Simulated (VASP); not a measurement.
Set up this calculation in VASP 6.6.1, as the native input.

```yaml
Task: single point
Functional: PBE
Potentials_or_basis: VASP PAW PBE potentials, release 64 (Be, S)
Cutoff: 520 eV
k_mesh: 18 × 18 × 1
Occupations: gaussian, width 0.1 eV
Spin: no spin polarisation
Dipole_correction: yes
Further_INCAR_settings: ALGO = Fast; EDIFF = 1e-06; NBANDS = 14
```

The structure of BeS2 lies in POSCAR:

```
BeS2
1.0
    2.9034780106     -0.0000000027      0.0000000000
   -1.4517390030      2.5144857179      0.0000000000
    0.0000000000      0.0000000000     29.6674739776
Be S
1 2
Direct
    0.0000000000      0.0000000000      0.2868906682
    0.6666666667      0.3333333333      0.3371443434
    0.3333333333      0.6666666667      0.2366369930
```

The cell was built by a generator and needn't be a form met in nature.

The cell isn't the ideal one: species swapped into a sheet of the CoS2 type.

The input as run:

INCAR

```
ALGO = Fast ; DIPOL = 0.5 0.5 0.287
EDIFF = 1E-6 ; ENCUT = 520
GGA = PE ; IDIPOL = 3
ISIF = 2 ; ISMEAR = 0
LASPH = T ; LCHARG = F
LDIPOL = T ; LREAL = F
LWAVE = F ; NBANDS = 14
NELM = 60 ; PREC = Accurate
SIGMA = 0.1
```

KPOINTS

```
k-points
0
Gamma
  18 18 1
```

Potentials or basis: VASP PAW PBE potentials, release 64 (Be, S).

The run is started by

```console
$ cat potpaw_PBE.64/Be/POTCAR potpaw_PBE.64/S/POTCAR > POTCAR
$ mpirun -np 1 vasp_std > vasp.out
```

Results of the run:

```yaml
Largest_force: 0.004 eV/Å
Band_gap_on_the_k_mesh: none (metal or under the smearing width)
```

Wall time 2.2 min on 1 thread of Intel(R) Xeon(R) Platinum 8488C (Sapphire Rapids), with other jobs on the host, peak memory 0.38 GiB.
